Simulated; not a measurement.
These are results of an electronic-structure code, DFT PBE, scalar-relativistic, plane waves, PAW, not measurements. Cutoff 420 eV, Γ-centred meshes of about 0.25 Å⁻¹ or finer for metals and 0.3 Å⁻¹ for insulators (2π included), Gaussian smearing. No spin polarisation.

Temperature and zero-point effects are left out.

Two forms of Hf4Te were relaxed alike.

A.

```
CELL_PARAMETERS angstrom
6.53983 0.00000 0.00000
0.00000 6.53983 0.00000
0.00000 0.00000 5.51146
ATOMIC_POSITIONS crystal
Hf 0.65245 0.84755 0.27643
Hf 0.84755 0.34755 0.27643
Hf 0.15245 0.34755 0.72357
Hf 0.84755 0.65245 0.72357
Hf 0.65245 0.15245 0.72357
Hf 0.34755 0.84755 0.72357
Hf 0.34755 0.15245 0.27643
Hf 0.15245 0.65245 0.27643
Te 0.50000 0.50000 0.00000
Te 0.00000 0.00000 0.00000
```

B.

```
CELL_PARAMETERS angstrom
-3.72552 3.72552 2.01476
3.72552 -3.72552 2.01476
3.72552 3.72552 -2.01476
ATOMIC_POSITIONS crystal
Hf 0.59878 0.19355 0.79233
Hf 0.19355 0.40122 0.59478
Hf 0.40122 0.80645 0.20767
Hf 0.80645 0.59878 0.40523
Te 0.00000 0.00000 0.00000
```

Task: Which form is favoured at zero pressure, and by what margin per atom?

Result: B is lower, by 13 meV/atom. A has space group P4/nbm (No. 125), 23.6 Å³/atom and no gap on its mesh; B has Hf and Te ordered on fcc sites, space group I4/m (No. 87), 22.4 Å³/atom and no gap. Counting Hf atoms around Te (those within 1.25 times the shortest such distance or 1.15 times the sum of covalent radii), A has Te 8 and B has Te 12. The denser one is the lower, and pressure would at first widen the difference. In A, Hf has 1 Hf at 2.82 Å, 2 Te at 2.91 Å, 3 Hf at 3.05–3.17 Å and 7 Hf at 3.51–3.64 Å; Te is surrounded by 8 Hf at 2.91 Å. In B, Hf has 9 Hf at 3.05–3.39 Å and 3 Te at 3.13–3.32 Å; around Te lie 12 Hf at 3.13–3.32 Å. Both come from trial cells of a structure search, whose lowest cell (P4/nmm, 24.3 Å³/atom) lies 84 meV/atom below the lower of the two.

For metals, differences of a few meV/atom aren't resolved. Spin–orbit coupling, which can matter for Hf and Te, is left out. Cells relaxed within their symmetry can be saddle points. Some structure types and database cells were kept out of the candidates from the start, so a known form may be missing.

Cost: 3 of the runs behind this (PBE cell relaxation; inputs of 5 to 10 atoms) took 3.8 to 9.7 min of wall time each, on one thread of Intel Xeon at 2.7 GHz. Launch command: `dft run input.yaml --threads 1 --pin off --max-ram 2560MiB --backend cpu --events-out ev --progress --plain --runs-dir out`. The hosts were shared, and the program was a development build.
